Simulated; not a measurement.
## ScGa2N3: start and end of a relaxation

This trial cell of ScGa2N3 was written down by chemical analogy (Cmc2_1, No. 36). Its size is a guess.

start.xyz

```xyz
12
Lattice="5.0500 -2.9250 0.0000 5.0500 2.9250 0.0000 0.0000 0.0000 5.3000" Properties=species:S:1:pos:R:3 pbc="T T T"
Sc    5.0500    1.9480    0.0265
Sc    5.0500   -1.9480    2.6765
Ga    6.7367    0.9652    2.6500
Ga    3.3633   -0.9653    0.0000
Ga    3.3633    0.9652    2.6500
Ga    6.7367   -0.9652    0.0000
N     6.6155    1.0530    0.5565
N     3.4845    1.0530    0.5565
N     5.0500   -2.1353    0.6890
N     3.4845   -1.0530    3.2065
N     6.6155   -1.0530    3.2065
N     5.0500    2.1352    3.3390
```

These are results of an electronic-structure code, DFT PBE, scalar-relativistic, plane waves, PAW, not measurements. Cutoff 420 eV, Gaussian smearing, Γ-centred meshes. Cell and atoms relax first on a coarse mesh, the cell is then made exact in the group found at 0.06 to 0.08 Å, and last on a converged mesh; the steps can't lower the symmetry of their start. No spin polarisation.

end.xyz

```xyz
12
Lattice="5.0025 -2.8871 0.0000 5.0025 2.8871 0.0000 0.0000 0.0000 5.2438" Properties=species:S:1:pos:R:3 pbc="T T T"
Sc    5.0025    1.8757    0.0317
Sc    5.0025   -1.8757    2.6536
Ga    6.7019    0.9593    2.6106
Ga    3.3032   -0.9593    5.2325
Ga    3.3032    0.9593    2.6106
Ga    6.7019   -0.9593    5.2325
N     6.7629    0.8969    0.6386
N     3.2422    0.8969    0.6386
N     5.0025   -1.8482    0.5229
N     3.2422   -0.8969    3.2605
N     6.7629   -0.8969    3.2605
N     5.0025    1.8482    3.1448
```

The symmetry stays Cmc2_1 (No. 36). The volume per atom shrinks by 3.3 %, from 13.0 to 12.6 Å³. The shortest distance goes from 1.88 Å (Sc–N) to 1.97 Å (Ga–N).

```
Volume per atom                           : 12.62 Å³
Density                                   : 4.96 g/cm³
Formation energy                          : −0.811 eV/atom
Gap on the 6×6×4 mesh of the 12-atom cell : 2.92 eV
```

The zero of energy is the elements' standard structures at the same level (N₂ as a molecule); no fitted shifts are applied. It lies below the elements, which doesn't yet make it stable against other compounds or structures.

The last run used Gaussian smearing of 0.02 eV. Kohn–Sham gaps at this level usually fall short of measured ones. A later test with randomly moved atoms came back to the same energy, though modes that don't fit the test's cell weren't probed.

Cost: of two of the runs behind this (PBE cell relaxation; inputs of 12 atoms), the shorter needed 67 s of wall time and the longer 4.7 min, on one thread of AMD EPYC 7R43 (Zen 3). Launch command: `dft run input.yaml --threads 1 --pin off --max-ram 2560MiB --backend cpu --events-out ev --progress --plain --runs-dir out`. The hosts were shared with other jobs. The program was a development build.
